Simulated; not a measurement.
AlB₃As₄, ordered on the zincblende lattice with 8 atoms a cell, 8 atoms and 72 valence electrons in a cell of about 128 Å³, was run 8 times, each time on 4 threads of Intel(R) Xeon(R) Platinum 8375C CPU @ 2.90GHz (Ice Lake), on a shared host.

| run | k mesh | irreducible k | cutoff (eV) | plane waves | bands | SCF iterations | wall time | peak host memory (GiB) |
| --- | --- | --- | --- | --- | --- | --- | --- | --- |
| relaxation, PBE | 6×4×4 | 28 | 420 | 2523 | 44 | 56 | ? | ? |
| relaxation, r2SCAN | 6×4×4 | 28 | 500 | 3283 | 44 | 26 | ? | ? |
| bands, PBE | 8×4×4 | 35 | 420 | 2497 | 42 | 7 | ? | ? |
| single point, r2SCAN | 8×4×4 | 35 | 500 | 3283 | 42 | 8 | ? | ? |
| single point, HSE06 | 4×4×4 | 21 | 420 | 2497 | 42 | 18 | 110 s | 2.8 |
| single point, PBE+SOC | 8×4×4 | 35 | 420 | 2497 | 84 | 9 | 24 s | 1.6 |
| field response, r2SCAN | 6×4×4 | 52 | 500 | 3283 | 44 | 15 | 3.2 min | 2.7 |
| single point, PBE0 | 4×4×4 | 21 | 420 | 2497 | 42 | 21 | 110 s | 2.8 |

(1) Estimate the missing times and memories.

Answers

(1)
```tsv
run	wall time	peak host memory (GiB)
bands, PBE	7.5 s	0.75
relaxation, PBE	20 s	0.55
relaxation, r2SCAN	21 s	0.77
single point, r2SCAN	8.9 s	0.78
```

Only the levels marked +SOC include spin-orbit coupling.
